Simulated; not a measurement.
GaN built on the NiAs prototype at its r2SCAN geometry, run in a plane-wave code at 4 levels of theory. The cell comes from a prototype generator: it can be a known phase or a hypothetical one. Spin polarisation is off.

The HSE06 input:
```yaml
crystal:
  lattice:
    - [2.9672035366, 0.0, 0.0]
    - [-1.4836017683, 2.5696736409, 0.0]
    - [0.0, 0.0, 5.0329255204]
  atoms:
    - { symbol: Ga, position: [0.0, 0.0, 0.0] }
    - { symbol: Ga, position: [0.0, 0.0, 0.5] }
    - { symbol: "N", position: [0.3333333333, 0.6666666667, 0.25] }
    - { symbol: "N", position: [0.6666666667, 0.3333333333, 0.75] }
kpoints:
  mp_grid: { grid: [6, 6, 4] }
  band_path:
    path:
      - [0.0, 0.0, 0.0]
      - [0.5, 0.0, 0.0]
      - [0.3333333333, 0.3333333333, 0.0]
      - [0.0, 0.0, 0.5]
      - [0.5, 0.0, 0.5]
      - [0.3333333333, 0.3333333333, 0.5]
      - [0.15, 0.0, 0.0]
    npoints: 1
hamiltonian:
  xc: hse06
scf:
  occupations: { method: fixed }
  n_extra_bands: 5
output:
  forces: true
  stress: true
  eigenvalues: true
```

Main results, then, where recorded, the levels near the gap in eV from the Fermi energy (columns number the bands from 0), one row a point of the path (Γ, M, K, A, L, H, Γ–M (0.30)):
```
Crystal: 4 atoms, lattice volume = 38.375 Å³
Symmetry: 24 space group operations
Space group: P63/mmc (ITA 194)
```
```
Basis set: ecut = 420 eV, 737 PW (Γ)
k-points: 21 of 144
SCF 1 stopped early in 3 iterations: F = -8333.365414 eV  dr2 = 2.39e-5
Exchange kernel: α = 0.2500, screened, ω = 0.2079 Å⁻¹, Wigner–Seitz truncation, v(0) = 1041.7520 eV·Å³, q-mesh 6×6×4
SCF 2 stopped early in 6 iterations: F = -8334.303737 eV  dr2 = 1.27e-5
hybrid outer 1: dexx = +2.134e-2 eV, tail = 8.28e-5 eV
SCF 3 converged in 4 iterations: F = -8334.303093 eV  dr2 = 1.87e-9
hybrid outer 2: dexx = +1.113e-6 eV, tail = 2.70e-8 eV, Δε = 4.74e-3 eV
Free energy (F): -8334.303093 eV
Fermi energy:    12.222463 eV
--- Stress (GPa, compression-positive) ---
       -1.933170       0.000000       0.000000
        0.000000      -1.933170       0.000000
        0.000000       0.000000      -0.426926
  P = ⅓ Tr σ = -1.4311 GPa (-14.311 kbar)
```
```tsv
band_13	band_14	band_15	band_16	band_17	band_18	band_19	band_20
-0.920	-0.574	-0.574	-0.147	-0.147	2.914	5.856	11.359
-6.650	-5.388	-3.119	-2.854	-0.289	5.015	6.280	6.560
-5.272	-4.305	-4.305	-3.618	-3.618	2.671	9.424	10.737
-5.543	-0.331	-0.331	-0.331	-0.331	5.730	5.730	10.914
-8.428	-2.355	-2.355	-1.890	-1.890	4.308	4.308	9.311
-7.323	-6.192	-6.192	-0.818	-0.818	6.972	6.972	6.993
-2.989	-1.684	-1.358	-0.845	0.003	4.640	7.329	9.710
```

With HSE06 the valence top lies at Γ–M (0.30 of the way from Γ) and the conduction bottom at K, 2.67 eV higher; the smallest vertical gap, at Γ, is 3.06 eV.

DDH-PBE0. Against the first input these blocks differ (the band path and keys that only write files left aside):
```yaml
crystal:
  # lattice and atoms as above
  host: atoms
hamiltonian:
  xc:
    exchange: pbe
    correlation: pbe
    exx: { coeff: inverse_dielectric }
```

```
ε∞ on k-mesh 6×6×4 of a primitive cell: xx 8.5191, yy 8.5191, zz 9.1577; 3/Tr ε∞, of that cell with its empty space = 0.1145215047094875
Basis set: ecut = 420 eV, 737 PW (Γ)
k-points: 21 of 144
SCF 1 stopped early in 3 iterations: F = -8333.359542 eV  dr2 = 8.80e-5
SCF 2 stopped early in 6 iterations: F = -8333.828120 eV  dr2 = 1.16e-6
hybrid outer 1: dexx = +2.794e-3 eV, tail = 5.22e-6 eV
SCF 3 converged in 3 iterations: F = -8333.828085 eV  dr2 = 7.46e-9
hybrid outer 2: dexx = +8.187e-8 eV, tail = 1.90e-8 eV, Δε = 8.74e-4 eV
Free energy (F): -8333.828085 eV
Fermi energy:    12.477305 eV
--- Stress (GPa, compression-positive) ---
        3.091823       0.000000       0.000000
        0.000000       3.091823       0.000000
        0.000000       0.000000       4.350027
  P = ⅓ Tr σ = 3.5112 GPa (35.112 kbar)
```
```tsv
band_13	band_14	band_15	band_16	band_17	band_18	band_19	band_20
-0.926	-0.570	-0.570	-0.131	-0.131	2.515	5.492	10.563
-6.408	-5.218	-3.005	-2.858	-0.264	4.601	5.904	6.155
-5.091	-4.121	-4.121	-3.506	-3.506	2.238	8.765	10.196
-5.387	-0.322	-0.322	-0.322	-0.322	5.301	5.301	10.359
-8.135	-2.282	-2.282	-1.817	-1.817	3.916	3.916	8.947
-7.118	-5.951	-5.951	-0.786	-0.786	6.435	6.435	6.615
-2.927	-1.644	-1.312	-0.849	0.003	4.240	6.914	9.043
```

DDH-PBE0 gives an indirect gap of 2.24 eV, from Γ–M (0.30 of the way from Γ) to K; the least direct gap is 2.65 eV at Γ. With the atoms held, the mean pressure is +3.5 GPa (compression positive). The stress of a hybrid is loosely converged here.

Q: In the first input these blocks are replaced (the band path and keys that only write files left aside):
```yaml
hamiltonian:
  xc: pbe0
```
What comes out?

A:
```
Basis set: ecut = 420 eV, 737 PW (Γ)
k-points: 21 of 144
SCF 1 stopped early in 3 iterations: F = -8333.363291 eV  dr2 = 2.61e-5
SCF 2 stopped early in 6 iterations: F = -8334.494071 eV  dr2 = 1.63e-5
hybrid outer 1: dexx = +2.807e-2 eV, tail = 8.64e-5 eV
SCF 3 converged in 4 iterations: F = -8334.493489 eV  dr2 = 6.67e-9
hybrid outer 2: dexx = +1.573e-6 eV, tail = 5.28e-8 eV, Δε = 4.51e-3 eV
Free energy (F): -8334.493489 eV
Fermi energy:    11.850735 eV
--- Stress (GPa, compression-positive) ---
       -2.116836       0.000000       0.000000
        0.000000      -2.116836       0.000000
        0.000000       0.000000      -0.747939
  P = ⅓ Tr σ = -1.6605 GPa (-16.605 kbar)
```
```tsv
band_13	band_14	band_15	band_16	band_17	band_18	band_19	band_20
-0.923	-0.579	-0.579	-0.150	-0.150	3.599	6.577	12.129
-6.697	-5.428	-3.144	-2.883	-0.286	5.752	7.010	7.299
-5.305	-4.348	-4.348	-3.645	-3.645	3.370	10.190	11.500
-5.591	-0.337	-0.337	-0.337	-0.337	6.458	6.458	11.675
-8.486	-2.362	-2.362	-1.906	-1.906	5.024	5.024	10.056
-7.380	-6.242	-6.242	-0.816	-0.816	7.724	7.724	7.725
-3.017	-1.698	-1.373	-0.850	0.003	5.352	8.063	10.469
```
The PBE0 gap is indirect, 3.37 eV (Γ–M (0.30 of the way from Γ) to K), below the direct gap of 3.75 eV at Γ. The mean pressure at these positions is -1.7 GPa, compression counted positive. The stress of a hybrid is loosely converged here.

Q: Another run on the same cell gave
```
Basis set: ecut = 420 eV, 737 PW (Γ)
k-points: 21 of 144
SCF 1 stopped early in 4 iterations: F = -8236.822148 eV  dr2 = 5.51e-5
SCF 2 stopped early in 6 iterations: F = -8243.335826 eV  dr2 = 5.64e-4
hybrid outer 1: dexx = +1.459e0 eV, tail = 1.66e-2 eV
SCF 3 stopped early in 4 iterations: F = -8243.298696 eV  dr2 = 2.40e-6
hybrid outer 2: dexx = +1.693e-3 eV, tail = 1.39e-4 eV, Δε = 8.68e-2 eV
SCF 4 converged in 6 iterations: F = -8243.298461 eV  dr2 = 2.82e-9
hybrid outer 3: dexx = +1.218e-5 eV, tail = 6.97e-7 eV, Δε = 7.94e-3 eV
SCF 5 converged in 2 iterations: F = -8243.298459 eV  dr2 = 6.63e-9
hybrid outer 4: dexx = +6.511e-8 eV, tail = 1.73e-8 eV, Δε = 2.18e-4 eV, ΔF = 3.70e-17 eV/Å
Free energy (F): -8243.298459 eV
Fermi energy:    9.550501 eV
--- Stress (GPa, compression-positive) ---
       -5.061216       0.000000       0.000000
        0.000000      -5.061216       0.000000
        0.000000       0.000000      -2.017463
  P = ⅓ Tr σ = -4.0466 GPa (-40.466 kbar)
```
```tsv
band_13	band_14	band_15	band_16	band_17	band_18	band_19	band_20
-0.911	-0.609	-0.609	-0.219	-0.219	10.696	13.571	20.475
-7.853	-6.238	-3.702	-2.885	-0.398	12.756	14.069	14.288
-6.154	-5.194	-5.194	-4.159	-4.159	10.422	18.444	19.246
-6.337	-0.391	-0.391	-0.391	-0.391	13.720	13.720	19.542
-9.898	-2.687	-2.687	-2.253	-2.253	11.975	11.975	17.013
-8.381	-7.386	-7.386	-0.969	-0.969	14.740	14.740	15.349
-3.330	-1.831	-1.601	-0.853	0.005	12.456	15.259	18.474
```
Which level of theory gave it?

A: It is Hartree-Fock, judged by the exchange loop and the size of the gap (a near hybrid could fit too), on 6×6×4; the blocks that differ from the first input, but for the band path:
```yaml
hamiltonian:
  xc: hf
```
Hartree-Fock gives an indirect gap of 10.42 eV, from Γ–M (0.30 of the way from Γ) to K; the least direct gap is 10.92 eV at Γ. The mean pressure at these positions is -4.0 GPa, compression counted positive. (The program warns that its thresholds are loose for a hybrid's stress.)

Totals of different functionals can't be compared.

The runs are scalar-relativistic, without spin-orbit coupling.

The meshes of the hybrids are coarse, so their gaps aren't converged to the digits shown.

Timing: 8 timed runs behind this (inputs of 4 atoms) took 1.2 to 43 s of wall time each (median 26 s), on 2 threads (processor not recorded). Among them: PBE band structure, 1.2 s; r2SCAN relaxation, 5.9 s; PBE relaxation, 6.4 s; PBE0 single point, 24 s; HSE06 single point, 28 s. Each time covers all that its run computed. The program was a development build.
